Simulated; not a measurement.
## Relaxation path: InP (wurtzite type)

DFT, PBE, PAW with the program's default frozen-core files, scalar-relativistic; a Γ-centred 9×9×5 k mesh, Fermi–Dirac smearing of 0.05 eV, no spin polarisation. The run relaxes cell and atoms at a target pressure of 16 GPa.

Command: `dft run input.yaml --threads 1 --pin off --max-ram 3584MiB --backend cpu --events-out ev --progress --plain --runs-dir out` It took 23 s on 1 thread of Intel(R) Xeon(R) 6975P-C (Granite Rapids), on a shared host, peak memory 0.41 GiB.

PAW: frozen-core files, cutoff 420 eV; forces are relaxed below 0.005 eV/Å.

Each step lists its enthalpy F + pV a cell above the last geometry, the pressure, the cell vectors (Å), and Cartesian positions (Å) with forces (eV/Å).

The first step:

```
step 1  dH = 115.72 meV  P = 23.9 GPa
  cell 3.8984 0.0000 0.0000  -1.9492 3.3761 0.0000  0.0000 0.0000 6.3543
  In 0.0000 2.2507 0.0000   0.0000 0.0000 0.0405
  In 1.9492 1.1254 3.1772   0.0000 0.0000 0.0405
  P 0.0000 2.2507 2.3892   0.0000 0.0000 -0.0405
  P 1.9492 1.1254 5.5664   0.0000 0.0000 -0.0405
```

**Question.** Where does the relaxation end, and by which steps?

**Answer.** After 5 geometries, with conventional a, b, c = 3.955, 3.955, 6.529 Å, at 22.116 Å³/atom (+5.78 % against the start) in space group P6_3mc, with a shortest distance of 2.430 Å. The further steps:
```
step 2  dH = 11.59 meV  P = 13.83 GPa
  cell 3.9785 0.0000 0.0000  -1.9893 3.4455 0.0000  0.0000 0.0000 6.5697
  In 0.0000 2.2970 0.0096   0.0000 0.0000 0.0297
  In 1.9893 1.1485 3.2944   0.0000 0.0000 0.0297
  P 0.0000 2.2970 2.4606   0.0000 0.0000 -0.0297
  P 1.9893 1.1485 5.7454   0.0000 0.0000 -0.0297
step 3  dH = 0.16 meV  P = 15.82 GPa
  cell 3.9578 0.0000 0.0000  -1.9789 3.4276 0.0000  0.0000 0.0000 6.5306
  In 0.0000 2.2851 0.0097   0.0000 0.0000 0.0225
  In 1.9789 1.1425 3.2750   0.0000 0.0000 0.0225
  P 0.0000 2.2851 2.4459   0.0000 0.0000 -0.0225
  P 1.9789 1.1425 5.7112   0.0000 0.0000 -0.0225
step 4  dH = 0.01 meV  P = 16.01 GPa
  cell 3.9556 0.0000 0.0000  -1.9778 3.4256 0.0000  0.0000 0.0000 6.5283
  In 0.0000 2.2837 0.0105   0.0000 0.0000 0.0085
  In 1.9778 1.1419 3.2746   0.0000 0.0000 0.0085
  P 0.0000 2.2837 2.4442   0.0000 0.0000 -0.0085
  P 1.9778 1.1419 5.7084   0.0000 0.0000 -0.0085
step 5  dH = 0.00 meV  P = 16.00 GPa
  cell 3.9553 0.0000 0.0000  -1.9776 3.4254 0.0000  0.0000 0.0000 6.5295
  In 0.0000 2.2836 0.0110   0.0000 0.0000 0.0001
  In 1.9776 1.1418 3.2757   0.0000 0.0000 0.0001
  P 0.0000 2.2836 2.4441   0.0000 0.0000 -0.0001
  P 1.9776 1.1418 5.7088   0.0000 0.0000 -0.0001
step 6  dH = -1.75 meV  P = 16.01 GPa  (same geometry on a basis chosen anew; earlier energies don't compare to the last digit)
  cell 3.9553 0.0000 0.0000  -1.9776 3.4254 0.0000  0.0000 0.0000 6.5295
  In 0.0000 2.2836 0.0110   0.0000 0.0000 0.0002
  In 1.9776 1.1418 3.2757   0.0000 0.0000 0.0002
  P 0.0000 2.2836 2.4441   0.0000 0.0000 -0.0002
  P 1.9776 1.1418 5.7088   0.0000 0.0000 -0.0002
```
